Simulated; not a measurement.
SiGeO4 on the sites of monoclinic HfO2 (relaxed group P2_12_12) at its r2SCAN geometry, run in a plane-wave code at 3 levels of theory. Note: simulated data, non-magnetic, for a generated structure that need not be the stable one.

The PBE+SOC input:
```yaml
crystal:
  lattice:
    - [4.6130690839, 0.0, 0.3700901833]
    - [0.0, 4.184657936, 0.0]
    - [-0.4147662986, 0.0, 5.1699017798]
  atoms:
    - { symbol: Si, position: [0.2499997644, 0.5000004285, 0.4073532194] }
    - { symbol: Si, position: [0.7500002356, 1.0000004285, 0.5926467806] }
    - { symbol: Ge, position: [0.7499996475, 0.5000000013, 0.0975647287] }
    - { symbol: Ge, position: [0.2500003525, 1.3e-09, 0.9024352713] }
    - { symbol: O, position: [0.4264673881, 0.7616438921, 0.6252163154] }
    - { symbol: O, position: [0.5735326119, 0.2616438921, 0.3747836846] }
    - { symbol: O, position: [0.5873063846, 0.2257796628, 0.8559824806] }
    - { symbol: O, position: [0.4126936154, 0.7257796628, 0.1440175194] }
    - { symbol: O, position: [0.0873064064, 0.2742200135, 0.1440177438] }
    - { symbol: O, position: [0.9126935936, 0.7742200135, 0.8559822562] }
    - { symbol: O, position: [0.9264668319, 0.7383560019, 0.3747834184] }
    - { symbol: O, position: [0.0735331681, 0.2383560019, 0.6252165816] }
kpoints:
  mp_grid: { grid: [6, 6, 6] }
  band_path:
    path:
      - [0.0, 0.0, 0.0]
      - [0.0, 0.5, 0.0]
      - [0.5, 0.5, -3.663e-07]
      - [0.5, 0.0, -3.663e-07]
      - [0.0, 0.0, -0.5]
      - [0.0, 0.5, -0.5]
      - [0.5, 0.5, -0.5000003663]
      - [0.5, 0.0, -0.5000003663]
    npoints: 1
hamiltonian:
  xc: pbe
scf:
  occupations: { method: fixed }
  n_extra_bands: 14
magnetization:
  noncollinear: true
  spin_orbit: true
output:
  forces: true
  stress: true
  eigenvalues: true
  write_density: true
  write_potential: true
  elf: true
  volumetric_format: npy
```

Main results, then, where recorded, the levels near the gap in eV from the Fermi energy (columns number the bands from 0), one row a point of the path (Γ, X, S, Y, Z, U, R, T):
```
Crystal: 12 atoms, lattice volume = 100.443 Å³
Symmetry: 4 space group operations + 4 with time reversal
Magnetic group: BNS 18.17 (UNI 115)
```
```
Basis set: ecut = 420 eV, 1955 PW (Γ)
Bands: 98, of which v1, the nominal top of the filled ones, is band 84 counted from 1 (83 counted from 0)
k-points: 64 of 216 (time reversal used)
Free energy (F): -14405.565705 eV
Fermi energy:    10.458255 eV
--- Forces (eV/Å), atoms counted from 1 ---
  atom   1  Si    -0.00159      0.00000      0.01978
  atom   2  Si      0.00159      0.00000    -0.01978
  atom   3  Ge      0.00311      0.00000    -0.03882
  atom   4  Ge    -0.00311      0.00000      0.03882
  atom   5  O       0.07851    -0.11981    -0.02618
  atom   6  O     -0.07851    -0.11981      0.02618
  atom   7  O       0.08418      0.07450    -0.17330
  atom   8  O     -0.08418      0.07450      0.17330
  atom   9  O       0.05547    -0.07450      0.18451
  atom  10  O     -0.05547    -0.07450    -0.18451
  atom  11  O       0.07333      0.11981      0.03836
  atom  12  O     -0.07333      0.11981    -0.03836
--- Stress (GPa, compression-positive) ---
       11.111570       0.000000       0.054641
        0.000000      10.120363       0.000000
        0.054641       0.000000      10.434868
  P = ⅓ Tr σ = 10.5556 GPa (105.556 kbar)
```
```tsv
band_76	band_77	band_78	band_79	band_80	band_81	band_82	band_83	band_84	band_85	band_86	band_87	band_88	band_89
-0.796	-0.796	-0.367	-0.367	-0.247	-0.247	0.000	0.000	3.545	3.545	6.260	6.260	7.956	7.956
-0.468	-0.468	-0.464	-0.464	-0.263	-0.263	-0.261	-0.261	5.570	5.570	5.576	5.576	7.559	7.559
-0.698	-0.698	-0.698	-0.698	-0.548	-0.548	-0.548	-0.548	5.362	5.362	5.362	5.362	7.336	7.336
-0.598	-0.598	-0.593	-0.593	-0.350	-0.350	-0.342	-0.342	5.641	5.641	5.645	5.645	8.210	8.210
-1.478	-1.478	-1.452	-1.452	-0.258	-0.258	-0.088	-0.088	5.086	5.086	6.988	6.988	7.253	7.253
-0.896	-0.896	-0.887	-0.887	-0.385	-0.385	-0.383	-0.383	6.112	6.112	6.124	6.124	8.471	8.471
-0.902	-0.902	-0.902	-0.902	-0.700	-0.700	-0.700	-0.700	5.887	5.887	5.887	5.887	8.050	8.050
-0.708	-0.708	-0.706	-0.706	-0.511	-0.511	-0.508	-0.508	6.306	6.306	6.311	6.311	8.590	8.590
```

The PBE+SOC gap is direct at Γ: 3.55 eV.

**Question.** In the first input these blocks are replaced (the band path and keys that only write files left aside):
```yaml
hamiltonian:
  xc: r2scan
scf:
  occupations: { method: fixed }
  n_extra_bands: 7
```
(magnetization left out)
What comes out?

**Answer.**
```
Basis set: ecut = 500 eV, 2569 PW (Γ)
Bands: 49, of which v1, the nominal top of the filled ones, is band 42 counted from 1 (41 counted from 0)
k-points: 64 of 216 (time reversal used)
Free energy (F): -14439.129923 eV
Fermi energy:    10.033532 eV
--- Forces (eV/Å), atoms counted from 1 ---
  atom   1  Si      0.00036      0.00000    -0.00446
  atom   2  Si    -0.00036      0.00000      0.00446
  atom   3  Ge      0.00007      0.00000    -0.00082
  atom   4  Ge    -0.00007      0.00000      0.00082
  atom   5  O     -0.00019      0.00016    -0.00047
  atom   6  O       0.00019      0.00016      0.00047
  atom   7  O       0.00002    -0.00010    -0.00079
  atom   8  O     -0.00002    -0.00010      0.00079
  atom   9  O     -0.00011      0.00010      0.00078
  atom  10  O       0.00011      0.00010    -0.00078
  atom  11  O     -0.00026    -0.00016      0.00043
  atom  12  O       0.00026    -0.00016    -0.00043
--- Stress (GPa, compression-positive) ---
        0.032177       0.000000      -0.000092
        0.000000       0.031163       0.000000
       -0.000092       0.000000       0.033312
  P = ⅓ Tr σ = 0.0322 GPa (0.322 kbar)
```
```tsv
band_38	band_39	band_40	band_41	band_42	band_43	band_44
-0.791	-0.386	-0.260	0.000	4.312	7.093	8.910
-0.491	-0.491	-0.284	-0.284	6.367	6.367	8.514
-0.726	-0.726	-0.582	-0.582	6.142	6.142	8.298
-0.603	-0.603	-0.359	-0.359	6.437	6.437	9.207
-1.497	-1.487	-0.268	-0.091	5.832	7.932	8.108
-0.911	-0.911	-0.416	-0.416	6.935	6.935	9.474
-0.929	-0.929	-0.740	-0.740	6.682	6.682	9.048
-0.726	-0.726	-0.526	-0.526	7.123	7.123	9.625
```
With r2SCAN the gap is 4.31 eV and direct, at Γ. The mean stress is close to zero (0.03 GPa).

PBE0. Against the first input these blocks differ (the band path and keys that only write files left aside):
```yaml
kpoints:
  mp_grid: { grid: [4, 4, 4] }
hamiltonian:
  xc: pbe0
scf:
  occupations: { method: fixed }
  n_extra_bands: 7
```
(magnetization left out)

```
Basis set: ecut = 420 eV, 1955 PW (Γ)
Bands: 49, of which v1, the nominal top of the filled ones, is band 42 counted from 1 (41 counted from 0)
k-points: 27 of 64 (time reversal used)
Exchange kernel: α = 0.2500, full range, Wigner–Seitz truncation, v(0) = 11804.3341 eV·Å³, q-mesh 4×4×4
hybrid outer 1: dexx = +4.650e-2 eV, tail = 1.54e-4 eV
hybrid outer 2: dexx = +1.870e-6 eV, tail = 5.51e-8 eV, Δε = 2.51e-3 eV, ΔF = 1.25e-2 eV/Å
hybrid outer 3: dexx = +8.174e-10 eV, tail = 6.69e-10 eV, Δε = 4.46e-5 eV, ΔF = 8.08e-5 eV/Å
Free energy (F): -14408.608575 eV
Fermi energy:    8.726303 eV
--- Forces (eV/Å), atoms counted from 1 ---
  atom   1  Si      0.00190      0.00000    -0.02370
  atom   2  Si    -0.00190      0.00000      0.02370
  atom   3  Ge    -0.00323      0.00000      0.04032
  atom   4  Ge      0.00323      0.00000    -0.04032
  atom   5  O       0.00013      0.05565      0.00807
  atom   6  O     -0.00013      0.05565    -0.00807
  atom   7  O     -0.01440    -0.07024      0.00264
  atom   8  O       0.01440    -0.07024    -0.00264
  atom   9  O     -0.01379      0.07024    -0.00490
  atom  10  O       0.01379      0.07024      0.00490
  atom  11  O       0.00142    -0.05565    -0.00795
  atom  12  O     -0.00142    -0.05565      0.00795
--- Stress (GPa, compression-positive) ---
       -2.009976       0.000000      -0.019983
        0.000000      -1.513406       0.000000
       -0.019983       0.000000      -1.762500
  P = ⅓ Tr σ = -1.7620 GPa (-17.620 kbar)
```
```tsv
band_38	band_39	band_40	band_41	band_42	band_43	band_44
-0.760	-0.441	-0.305	0.000	6.242	9.130	10.839
-0.547	-0.547	-0.344	-0.344	8.423	8.423	10.432
-0.803	-0.803	-0.674	-0.674	8.184	8.184	10.187
-0.638	-0.638	-0.399	-0.399	8.502	8.502	11.125
-1.563	-1.486	-0.313	-0.112	7.885	9.863	10.265
-0.936	-0.936	-0.503	-0.503	9.044	9.044	11.449
-1.024	-1.024	-0.847	-0.847	8.772	8.772	10.987
-0.813	-0.813	-0.588	-0.588	9.262	9.262	11.613
```

PBE0 gives a direct gap of 6.24 eV at Γ. The mean pressure at these positions is -1.8 GPa, compression counted positive. The stress of a hybrid is loosely converged here.

The hybrids run on coarser meshes, which limits their stresses and small splittings of levels.

Totals of different functionals, or with and without spin-orbit coupling, can't be compared.

Only the levels marked +SOC include spin-orbit coupling.

Timing: 6 timed runs behind this (inputs of 12 atoms) took 4.8 to 44 s of wall time each (median 12 s), on one NVIDIA H100 GPU, with 2 threads of AMD EPYC 7R13 (Zen 3). For example: PBE band structure, 4.8 s; r2SCAN relaxation, 9.1 s; r2SCAN single point, 11 s; PBE relaxation, 34 s; PBE0 single point, 44 s. Each time covers all that its run computed. The hosts were shared, so the times are rough. The program was a development build.
